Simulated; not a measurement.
The elements of this relaxed trial crystal are hidden behind letters.

```
lattice vectors (Å)
   3.0702    0.0000    0.0000
  -1.5351    2.6589    0.0000
   0.0000    0.0000    4.9190
fractional positions
X 0.3333 0.6667 0.0000
Z 0.6667 0.3333 0.5000
```

All numbers below come from DFT PBE, scalar-relativistic, plane waves, PAW. Plane waves to 420 eV, a 24×24×12 mesh through Γ for the 2-atom cell and 0.10 eV Gaussian smearing; no spin polarisation.

| Quantity | Value |
| --- | --- |
| Space group | P-6m2 (No. 187) |
| Conventional cell | a = 3.070 Å, c = 4.919 Å |
| Volume per atom | 20.08 Å³ |
| Density | 4.89 g/cm³ |
| Formation energy | −0.23 eV/atom |
| Gap on the 24×24×12 mesh of the 2-atom cell | 0 eV (a metal) |

Energies are uncorrected and count from the elements' standard states at the same level.

Q: X is a d-block element of period 5 and Z is a p-block element of period 3. Which elements are they?

A: X = Zr, Z = Al, so the formula is ZrAl. Density times volume gives a mean mass of 4.89 × 20.08/1.6605 = 59.1 u per atom, and this set has 59.1 u. Among the elements that the hints allow, noble gases aside, only these give it. Zr is surrounded by 6 Al at 3.03 Å and 6 Zr at 3.07 Å; Al is surrounded by 6 Zr at 3.03 Å and 6 Al at 3.07 Å.

Symmetry constrained the relaxation, so the result can be a saddle point.

Wall times with 2 atoms in the input, where recorded: PBE single point (2 runs), 0.71 to 4.3 s each; PBE cell relaxation (2 runs), 3.8 to 54 s each. They ran on one thread of Intel Xeon 6975P-C (Granite Rapids). This isn't a like-for-like benchmark. The hosts were shared, so the times are rough. The program was a development build.
